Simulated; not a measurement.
Level of theory: DFT PBE, scalar-relativistic, plane waves, PAW. All cells share a 420 eV cutoff and Γ-centred k meshes spaced at most about 0.3 Å⁻¹ (2π included). No spin polarisation in the final relaxations.

All energies are static (0 K, no zero-point motion). All come from trial cells, and lower structures may exist.

Question: Order these relaxed structures of AgI by energy, lowest first, with the energy over the lowest of them.
A.

```
Ag I
1.0
     8.06262    0.00000    0.00000
     0.00000    8.06262    0.00000
     0.00000    0.00000    8.06262
Ag I
8 8
Direct
  0.85454 0.85454 0.85454
  0.64546 0.14546 0.35454
  0.35454 0.64546 0.14546
  0.14546 0.35454 0.64546
  0.35454 0.85454 0.64546
  0.64546 0.35454 0.85454
  0.85454 0.64546 0.35454
  0.14546 0.14546 0.14546
  0.64658 0.64658 0.64658
  0.35342 0.35342 0.35342
  0.14658 0.64658 0.85342
  0.85342 0.14658 0.64658
  0.64658 0.85342 0.14658
  0.85342 0.35342 0.14658
  0.14658 0.85342 0.35342
  0.35342 0.14658 0.85342
```

B.

```
Ag I
1.0
     0.00000    3.31255    3.31255
     3.31255    0.00000    3.31255
     3.31255    3.31255    0.00000
Ag I
1 1
Direct
  0.00000 0.00000 0.00000
  0.25000 0.25000 0.25000
```

C.

```
Ag I
1.0
     7.99888    0.00000    0.00000
     0.00000    7.99888    0.00000
     0.00000    0.00000    4.44403
Ag I
4 4
Direct
  0.66646 0.66646 0.50000
  0.16646 0.83354 0.25000
  0.33354 0.33354 0.00000
  0.83354 0.16646 0.75000
  0.82987 0.82987 0.00000
  0.32987 0.67013 0.75000
  0.17013 0.17013 0.50000
  0.67013 0.32987 0.25000
```

Answer: B (0 meV/atom), A (51 meV/atom), C (66 meV/atom). Forms: B zinc blende type, F-43m; A Pa-3; C P4_12_12. Counting I atoms around Ag (those within 1.25 times the shortest such distance or 1.15 times the sum of covalent radii): B has Ag 4; A has Ag 4; C has Ag 4.

Spin–orbit coupling, which can matter for I, is left out. With atoms moved at random, F-43m and P4_12_12 came back. Other cells relaxed within their symmetry can be saddle points. The part of the Crystallography Open Database at hand lists AgI in space groups No. 11, 129, 183, 186, 216 and others; sharing a group (F-43m) doesn't make a cell the listed structure. Some structure types and database cells were kept out of the candidates from the start, so a known form may be missing.

Time and hardware: 3 of the runs behind this (PBE cell relaxation; inputs of 2 to 16 atoms) needed 87 s to 7.1 min of wall time each, on one thread of Arm Neoverse V1 or Intel Xeon 6975P-C (Granite Rapids). Launch command: `dft run input.yaml --threads 1 --pin off --max-ram 2560MiB --backend cpu --events-out ev --progress --plain --runs-dir out`. The hosts were shared with other jobs. The program was a development build.
